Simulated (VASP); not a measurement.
# MgSe in VASP: work function with PBE

Aim: the work function of MgSe with PBE.

All numbers are computed with VASP 6.6.1; they aren't measurements. Logs are shortened: lines on timing, memory, paths and dates and some standing lists are left out, and cuts for length are marked.

## Step 1: The slab as given

The cell holds a slab with vacuum, 8 atoms: a = 3.892 Å, b = 3.892 Å, c = 30.257 Å, α = 90.00°, β = 90.00°, γ = 90.00°.

The cell was built by a generator and needn't be a form met in nature.

## Step 2: Work function, PBE

INCAR

```
SYSTEM = MgSe
ALGO = Fast ; DIPOL = 0.5 0.5 0.500
EDIFF = 1E-6 ; ENCUT = 520
GGA = PE ; IDIPOL = 3
ISIF = 2 ; ISMEAR = 0
KPAR = 2 ; LASPH = .TRUE.
LCHARG = .TRUE. ; LDIPOL = .TRUE.
LREAL = .FALSE. ; LVACPOTAV = .TRUE.
LVHAR = .TRUE. ; LWAVE = .FALSE.
NELM = 80 ; PREC = Accurate
SIGMA = 0.03
```

KPOINTS

```
k-points
0
G
  7 7 1
  0 0 0
```

POSCAR

```
MgSe                                    
1.0
    3.8921703300      0.0000000000      0.0000000000
    0.0000000000      3.8921703300      0.0000000000
    0.0000000000      0.0000000000     30.2565400000
  Mg              Se            
     4     4
Direct
     0.0000000000000000    0.0000000000000000    0.3695238538392840
     0.5000000000000000    0.5000000000000000    0.4502352580719742
     0.0000000000000000    0.0000000000000000    0.5497647419280258
     0.5000000000000000    0.5000000000000000    0.6304761461607161
     0.5000000000000000    0.5000000000000000    0.3597399422846542
     0.0000000000000000    0.0000000000000000    0.4564092289598600
     0.5000000000000000    0.5000000000000000    0.5435907710401402
     0.0000000000000000    1.0000000000000000    0.6402600577153458
```

Potentials or basis: VASP PAW PBE potentials, release 64 (Mg, Se).

Run with:

```console
$ cat potpaw_PBE.64/Mg/POTCAR potpaw_PBE.64/Se/POTCAR > POTCAR
$ mpirun -np 2 vasp_std > vasp.out
```

OUTCAR:

```text
SYSTEM = MgSe
   EDIFF = 1E-6
   ENCUT = 520
   GGA = PE
   ISIF = 2
   ISMEAR = 0
   LASPH = .TRUE.
   LREAL = .FALSE.
   NELM = 80
   PREC = Accurate

 ion  position               nearest neighbor table
   1  0.000  0.000  0.370-   6 2.63   5 2.77   5 2.77   5 2.77   5 2.77
   2  0.500  0.500  0.450-   5 2.74   6 2.76   6 2.76   6 2.76   6 2.76   7 2.82
   3  0.000  0.000  0.550-   8 2.74   7 2.76   7 2.76   7 2.76   7 2.76   6 2.82
   4  0.500  0.500  0.630-   7 2.63   8 2.77   8 2.77   8 2.77   8 2.77
   5  0.500  0.500  0.360-   2 2.74   1 2.77   1 2.77   1 2.77   1 2.77
   6  0.000  0.000  0.456-   1 2.63   2 2.76   2 2.76   2 2.76   2 2.76   3 2.82
   7  0.500  0.500  0.544-   4 2.63   3 2.76   3 2.76   3 2.76   3 2.76   2 2.82
   8  0.000  0.000  0.640-   3 2.74   4 2.77   4 2.77   4 2.77   4 2.77

  LATTYP: Found a simple tetragonal cell.
 ALAT       =     3.8921703300
 C/A-ratio  =     7.7736937068

  Lattice vectors:

 A1 = (   3.8921703300,   0.0000000000,   0.0000000000)
 A2 = (   0.0000000000,   3.8921703300,   0.0000000000)
 A3 = (   0.0000000000,   0.0000000000,  30.2565400000)

Analysis of symmetry for initial positions (statically):
=====================================================================
 Subroutine PRICEL returns:
 Original cell was already a primitive cell.

 Routine SETGRP: Setting up the symmetry group for a
 simple tetragonal supercell.

 Subroutine GETGRP returns: Found 16 space group operations
 (whereof  8 operations were pure point group operations)
 out of a pool of 16 trial point group operations.

The static configuration has the point symmetry C_4v.
 The point group associated with its full space group is D_4h.

Analysis of symmetry for dynamics (positions and initial velocities):
=====================================================================
 Subroutine PRICEL returns:
 Original cell was already a primitive cell.

 Routine SETGRP: Setting up the symmetry group for a
 simple tetragonal supercell.

 Subroutine GETGRP returns: Found 16 space group operations
 (whereof  8 operations were pure point group operations)
 out of a pool of 16 trial point group operations.

The dynamic configuration has the point symmetry C_4v.
 The point group associated with its full space group is D_4h.

 Subroutine INISYM returns: Found 16 space group operations
 (whereof  8 operations are pure point group operations),
 and found     1 'primitive' translations

----------------------------------------------------------------------------------------

                                     Primitive cell

  volume of cell :     458.3560

  direct lattice vectors                    reciprocal lattice vectors
     3.892170330  0.000000000  0.000000000     0.256926063  0.000000000  0.000000000
     0.000000000  3.892170330  0.000000000     0.000000000  0.256926063  0.000000000
     0.000000000  0.000000000 30.256540000     0.000000000  0.000000000  0.033050706

  length of vectors
     3.892170330  3.892170330 30.256540000     0.256926063  0.256926063  0.033050706

  position of ions in fractional coordinates (direct lattice)
     0.000000000  0.000000000  0.369523854
     0.500000000  0.500000000  0.450235258
     0.000000000  0.000000000  0.549764742
     0.500000000  0.500000000  0.630476146
     0.500000000  0.500000000  0.359739942
     0.000000000  0.000000000  0.456409229
     0.500000000  0.500000000  0.543590771
     0.000000000  0.000000000  0.640260058

  ion indices of the primitive-cell ions
   primitive index   ion index
                 1           1
                 2           2
                 3           3
                 4           4
                 5           5
                 6           6
                 7           7
                 8           8

----------------------------------------------------------------------------------------

 KPOINTS: k-points

Automatic generation of k-mesh.
 Grid dimensions read from file:
 generate k-points for:    7    7    1

 Generating k-lattice:

  Cartesian coordinates                     Fractional coordinates (reciprocal lattice)
     0.036703723  0.000000000  0.000000000     0.142857143  0.000000000  0.000000000
     0.000000000  0.036703723  0.000000000     0.000000000  0.142857143  0.000000000
     0.000000000  0.000000000  0.033050706     0.000000000  0.000000000  1.000000000

  Length of vectors
     0.036703723  0.036703723  0.033050706

  Shift w.r.t. Gamma in fractional coordinates (k-lattice)
     0.000000000  0.000000000  0.000000000

 Subroutine IBZKPT returns following result:
 ===========================================

 Found     10 irreducible k-points:

 Following reciprocal coordinates:
            Coordinates               Weight
  0.000000  0.000000  0.000000      1.000000
  0.142857  0.000000  0.000000      4.000000
  0.285714  0.000000  0.000000      4.000000
  0.428571  0.000000  0.000000      4.000000
  0.142857  0.142857  0.000000      4.000000
  0.285714  0.142857  0.000000      8.000000
  0.428571  0.142857  0.000000      8.000000
  0.285714  0.285714  0.000000      4.000000
  0.428571  0.285714  0.000000      8.000000
  0.428571  0.428571  0.000000      4.000000
   k-points           NKPTS =     10   k-points in BZ     NKDIM =     10   number of bands    NBANDS=     21
   number of dos      NEDOS =    301   number of ions     NIONS =      8
   total plane-waves  NPLWV = 216000
   dimension x,y,z NGX =    30 NGY =   30 NGZ =  240
   dimension x,y,z NGXF=    60 NGYF=   60 NGZF=  480
   ions per type =               4   4
   NGX,Y,Z   is equivalent  to a cutoff of  12.81, 12.81, 13.19 a.u.
   NGXF,Y,Z  is equivalent  to a cutoff of  25.63, 25.63, 26.37 a.u.
 SYSTEM =  MgSe
   PREC   = accura    normal or accurate (medium, high low for compatibility)
   ISTART =      0    job   : 0-new  1-cont  2-samecut
   ICHARG =      2    charge: 1-file 2-atom 10-const
   ISPIN  =      1    spin polarized calculation?
   LNONCOLLINEAR =      F non collinear calculations
   LSORBIT =      F    spin-orbit coupling
   LASPH  =      T    aspherical Exc in radial PAW
   ENCUT  =  520.0 eV  38.22 Ry    6.18 a.u.   7.24  7.24 56.26*2*pi/ulx,y,z
   NELM   =     80;   NELMIN=  2; NELMDL= -5     # of ELM steps
   EDIFF  = 0.1E-05   stopping-criterion for ELM
   LREAL  =      F    real-space projection
   EDIFFG = 0.1E-04   stopping-criterion for IOM
   NSW    =      0    number of steps for IOM
   IBRION =     -1    ionic relax: 0-MD 1-quasi-New 2-CG
   NFREE  =      0    steps in history (QN), initial steepest desc. (CG)
   ISIF   =      2    stress and relaxation
   ISYM   =      2    0-nonsym 1-usesym 2-fastsym
   POTIM  = 0.5000    time-step for ionic-motion
   TEBEG  =    0.0;   TEEND  =   0.0 temperature during run
   PSTRESS=    0.0 pullay stress
   NELECT =      32.0000    total number of electrons
   NUPDOWN=      -1.0000    fix difference up-down
   EMIN   =  10.00;   EMAX   =-10.00  energy-range for DOS
   EFERMI =   0.00;   METHOD = LEGACY
   ISMEAR =     0;   SIGMA  =   0.03  broadening in eV -4-tet -1-fermi 0-gaus
   EFERMI_NEDOS =   21; number of points for ismear=-14 and -15
   IALGO  =     68    algorithm
   IMIX   =      4    mixing-type and parameters
     AMIX     =   0.40;   BMIX     =  1.00
     AMIX_MAG =   1.60;   BMIX_MAG =  1.00
  volume/ion in A,a.u.               =      57.29       386.64
  Fermi-wavevector in a.u.,A,eV,Ry     =   0.674099  1.273863  6.182621  0.454410
  Thomas-Fermi vector in A             =   1.750716
   LORBIT       =      0    0 simple, 1 ext, 2 COOP (PROOUT), +10 PAW based schemes
   GGA     = PE    functional components
   LHFCALC =     F    Hartree Fock is set to
   AEXX    =    0.0000 exact exchange contribution
   IVDW    =     0    specifies the selected vdW correction
   LEPSILON=     F    determine dielectric tensor
   LRPA    =     F    only Hartree local field effects (RPA)
 non-spin polarized calculation
 RMM-DIIS sequential band-by-band and
 Gauss-broadening in eV      SIGMA  =   0.03
  energy-cutoff  :      520.00
  volume of cell :      458.36
 maximum number of plane-waves:     12370
 NGX is ok and might be reduce to    30
   NGX = 15   NGY = 15   NGZ =113

 number of electron      32.0000004 magnetization

 dipolmoment           0.000000      0.000000     -0.000000 electrons x Angstroem

 Free energy of the ion-electron system (eV)
  ---------------------------------------------------
  ext. energy  EPLUGINS =         0.00000000
  ---------------------------------------------------
  free energy    TOTEN  =       -29.38571658 eV

  energy without entropy =      -29.38571658  energy(sigma->0) =      -29.38571658

 E-fermi :  -2.2296     XC(G=0):  -3.8893

 val. band max:       -2.3938195434   @ k =   0.1429   0.0000   0.0000
 cond. band min:      -0.2089126207   @ k =   0.4286   0.4286   0.0000
 fundamental gap:      2.1849069227
 Fermi energy:        -2.2296226838

 k-point     1 :       0.0000    0.0000    0.0000
  band No.  band energies     occupation
      1     -14.8793      2.00000
      2     -14.4079      2.00000
      3     -13.9934      2.00000
      4     -13.7522      2.00000
      5      -6.0442      2.00000
      6      -5.1228      2.00000
[... 13 lines left out ...]
     20       1.2262      0.00000
     21       2.0126      0.00000

 k-point     2 :       0.1429    0.0000    0.0000
  band No.  band energies     occupation
      1     -14.7766      2.00000
      2     -14.3250      2.00000
      3     -13.9316      2.00000
      4     -13.7241      2.00000
      5      -5.9798      2.00000
      6      -5.3779      2.00000
[... 13 lines left out ...]
     20       1.6246      0.00000
     21       2.7696      0.00000
[... 151 lines left out ...]
      5      -6.1473      2.00000
      6      -6.1053      2.00000
[... 13 lines left out ...]
     20       1.4879      0.00000
     21       2.9202      0.00000

 k-point    10 :       0.4286    0.4286    0.0000
  band No.  band energies     occupation
      1     -13.7555      2.00000
      2     -13.7069      2.00000
      3     -13.3856      2.00000
      4     -13.3837      2.00000
      5      -6.0681      2.00000
      6      -6.0633      2.00000
[... 13 lines left out ...]
     20       1.0945      0.00000
     21       2.3005      0.00000

------------------------ aborting loop because EDIFF is reached ----------------------------------------

  FORCE on cell =-STRESS in cart. coord.  units (eV):
  Direction    XX          YY          ZZ          XY          YZ          ZX
  --------------------------------------------------------------------------------------
  -------------------------------------------------------------------------------------
  Total       -2.5937336     -2.5937336      0.0127263      0.0000000     -0.0000000      0.0000000
  in kB       -9.0663612     -9.0663612      0.0444845      0.0000000     -0.0000000      0.0000000
  external PRESSURE =      -6.0294126 kB  Pullay stress =       0.0000000 kB

 VOLUME and BASIS-vectors are now :
 -----------------------------------------------------------------------------
  energy-cutoff  :      520.00
  volume of cell :      458.36
      direct lattice vectors                 reciprocal lattice vectors
     3.892170330  0.000000000  0.000000000     0.256926063  0.000000000  0.000000000
     0.000000000  3.892170330  0.000000000     0.000000000  0.256926063  0.000000000
     0.000000000  0.000000000 30.256540000     0.000000000  0.000000000  0.033050706

 POSITION                                       TOTAL-FORCE (eV/Angst)
 -----------------------------------------------------------------------------------
      0.00000      0.00000     11.18051        -0.000000     -0.000000     -0.003876
      1.94609      1.94609     13.62256         0.000000     -0.000000     -0.002526
      0.00000      0.00000     16.63398        -0.000000     -0.000000      0.002526
      1.94609      1.94609     19.07603         0.000000     -0.000000      0.003876
      1.94609      1.94609     10.88449        -0.000000     -0.000000      0.001782
      0.00000      0.00000     13.80936        -0.000000      0.000000      0.003364
      1.94609      1.94609     16.44718        -0.000000     -0.000000     -0.003364
      0.00000      0.00000     19.37205        -0.000000     -0.000000     -0.001782
 -----------------------------------------------------------------------------------
    total drift:                                0.000000      0.000000     -0.000000

  FREE ENERGIE OF THE ION-ELECTRON SYSTEM (eV)
  ---------------------------------------------------
  free  energy   TOTEN  =       -29.3857165795 eV

  energy  without entropy=      -29.3857165795  energy(sigma->0) =      -29.38571658

 vacuum level on the upper side and lower side of the slab         3.016         3.016
```

Wall time 3.3 min (2 MPI ranks of Intel Xeon Platinum 8375C at 2.90GHz (Ice Lake), shared host); peak memory 0.5 GiB.

What came out:

- Free energy: -29.3857 eV
- Largest force: 0.004 eV/Å
- Band gap on the k mesh: 2.18 eV, indirect (least direct gap 2.25 eV)
- Ionisation potential of the upper face: 5.41 eV

Forces in eV/Å, atoms in the order of the input:
```
Mg   0.000  0.000 -0.004
Mg   0.000  0.000 -0.003
Mg   0.000  0.000  0.003
Mg   0.000  0.000  0.004
Se   0.000  0.000  0.002
Se   0.000  0.000  0.003
Se   0.000  0.000 -0.003
Se   0.000  0.000 -0.002
```

Levels at points of the mesh, in eV from the valence-band top:
```csv
k point,band 14,band 15,band 16,band 17,band 18,band 19
"(0.00, 0.00, 0.00)",-0.41,-0.01,-0.01,2.24,2.25,3.20
```
